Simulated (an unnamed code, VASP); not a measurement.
**TaSi3: VASP beside the unnamed code**

Contents of INCAR:

```
PREC     = Accurate       # precision mode
ENCUT    = 600            # plane-wave cutoff, eV
EDIFF    = 1E-6           # SCF threshold, eV
ISMEAR   = 0              # smearing method
SIGMA    = 0.1            # smearing width, eV
LREAL    = False          # projectors in reciprocal space
LASPH    = True           # aspherical terms in the spheres
NELM     = 100            # most SCF steps
ALGO     = Normal         # electronic algorithm
ISIF     = 3              # what is computed and relaxed
LWAVE    = False          # write WAVECAR
LCHARG   = False          # write CHGCAR
GGA      = PE             # functional
IBRION   = 2              # ionic algorithm
NSW      = 90             # ionic steps
EDIFFG   = -0.04          # ionic threshold
```

Contents of KPOINTS:

```
Automatic mesh
0
Gamma
  4 4 4
```

POSCAR

```
TaSi3
1.0
    3.9015636000      0.0000000000      0.0000000000
    0.0000000000      3.9015636000      0.0000000000
    0.0000000000      0.0000000000      3.9015636000
Ta Si
1 3
Direct
    0.0000000000      0.0000000000      0.0000000000
    0.5000000000      0.0000000000      0.0000000000
    0.0000000000      0.5000000000      0.0000000000
    0.0000000000      0.0000000000      0.5000000000
```

Input for the unnamed code:

```yaml
crystal:
  lattice:
    - [3.9015636, 0.0, 0.0]
    - [0.0, 3.9015636, 0.0]
    - [0.0, 0.0, 3.9015636]
  atoms:
    - { symbol: Ta, position: [0.0, 0.0, 0.0] }
    - { symbol: Si, position: [0.5, 0.0, 0.0] }
    - { symbol: Si, position: [0.0, 0.5, 0.0] }
    - { symbol: Si, position: [0.0, 0.0, 0.5] }
basis:
  ecutwfc: 420
kpoints:
  mp_grid: { grid: [4, 4, 4] }
hamiltonian:
  xc: pbe
scf:
  occupations: { method: gaussian, width: 0.1 }
  lower_state_search: "off"
output:
  forces: true
  stress: true
  eigenvalues: true
relax:
  adjacent_minimum: "off"
  f_tol: 0.04
  max_steps: 70
  cell: { stress_tol: 0.4 }
```

Alike in both runs: task relaxation of cell and atoms; functional PBE; k mesh 4 × 4 × 4; occupations gaussian, width 0.1 eV; no spin polarisation.

```csv
,VASP,unnamed code
version,VASP 6.6.1,unnamed code
potentials or method,"VASP PAW PBE potentials, release 64 (Ta_pv, Si)","scalar-relativistic, plane waves, PAW"
plane-wave cutoff (eV),600,420
valence electrons in the cell,23,25
```

```csv
,VASP,unnamed code,unnamed code less VASP
"gap on the k mesh at the Fermi level, each at its own relaxed structure (eV)",none,none,-
relaxed volume (Å³/atom),29.48,29.42,-0.062
relaxed cell length with the largest relative difference (Å),4.904,4.900,-0.0035
energy change over the relaxation (meV/atom),-3590,-3548,+41.2
```

A gap of «none» marks a metal or a gap that the smearing closes. The two sets of potentials don't hold the same shells in valence.

Caveats: the k mesh is coarse (spacing up to 0.40 Å⁻¹), so the values aren't converged; the volume moved by over 15 % (VASP). The runs have no spin-orbit coupling, so splittings on Ta are missing.

Time and hardware:

|  | VASP | unnamed code |
| --- | --- | --- |
| wall time | not given | 6.8 s |
| run on | 1 core | 1 thread |
| processor | Intel Xeon 6975P-C (Granite Rapids) | Intel Xeon 6975P-C (Granite Rapids) |
| launch command | `mpirun -np 1 vasp_std > vasp.out` | `dft run input.yaml --threads 1 --pin off --max-ram 2560MiB --backend cpu --events-out ev --progress --plain --runs-dir out` |

Each run was timed once on a host shared with other jobs, which can slow it. The unnamed code's time covers its whole relaxation, of 10 steps. The unnamed code was a development build.
